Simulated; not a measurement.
All numbers below come from DFT PBE, scalar-relativistic, plane waves, PAW. All cells share a 420 eV cutoff and Γ-centred k meshes spaced at most about 0.3 Å⁻¹ (about 0.25 or finer for metals, 2π included). No spin polarisation.

Each guess is relaxed in cell and atoms at zero pressure, on a coarse mesh first where it starts far from rest and then on a converged one. The steps can't lower the symmetry of the start, but it can rise. Energies are static (0 K, no zero-point motion).

Two unrelaxed guesses for Cd₂I₃:

A.

```xyz
5
Lattice="5.8842 0.0000 0.0000 -2.9421 5.0959 0.0000 0.0000 0.0000 7.4029" Properties=species:S:1:pos:R:3 pbc="T T T"
Cd    0.0000    3.3973    1.4260
Cd    2.9421    1.6986    5.9769
I     0.0000    3.3973    5.1287
I     2.9421    1.6986    2.2742
I     0.0000    0.0000    0.0000
```

B.

```xyz
5
Lattice="5.9101 0.0000 0.0000 0.0000 5.9101 0.0000 0.0000 0.0000 6.1200" Properties=species:S:1:pos:R:3 pbc="T T T"
Cd    0.0000    2.9550    0.0000
Cd    2.9550    0.0000    0.0000
I     0.0000    0.0000    3.0600
I     2.9550    2.9550    3.0600
I     0.0000    0.0000    0.0000
```

Question: Where do they end, and which end is lower?

Answer: A ends lower, by 0.60 eV/atom. A: P-3m1 at 44.4 Å³/atom → P-3m1 at 38.5 Å³/atom; B: P4/mmm at 42.8 Å³/atom → P4/mmm at 45.2 Å³/atom. Counting I atoms around Cd (those within 1.25 times the shortest such distance or 1.15 times the sum of covalent radii), the end of A has Cd 6 and the end of B has Cd 2. The end of B holds I–I chains (shortest 3.05 Å); in the end of A the shortest I–I distance is 4.41 Å. End of A. Conventional cell: a = 4.441 Å, c = 11.286 Å. Cd is surrounded by 3 I at 3.03 Å and 3 I at 3.24 Å; I on a site of symmetry 3m has 3 Cd at 3.03 Å; around I on a site of symmetry -3m lie 6 Cd at 3.24 Å. End of B. Conventional cell: a = 6.085 Å, c = 6.103 Å. Cd has 2 I at 3.04 Å, 4 Cd at 4.30 Å and 8 I at 4.31 Å; I on its first site has 2 I at 3.05 Å, 4 I at 4.30 Å and 8 Cd at 4.31 Å; around I on its second site lie 4 I at 4.30 Å and 8 Cd at 4.31 Å (long contacts); 1 more site not described.

Ends held by symmetry can be saddle points. Weakly bound directions are ill-defined at this level, which has no dispersion term (P-3m1), and this can change margins and order among such cells. Spin–orbit coupling, which can matter for I, is left out. In P-3m1, P4/mmm an odd number of electrons in the primitive cell allows no gap without spin; a larger cell or a magnetic state could open one.
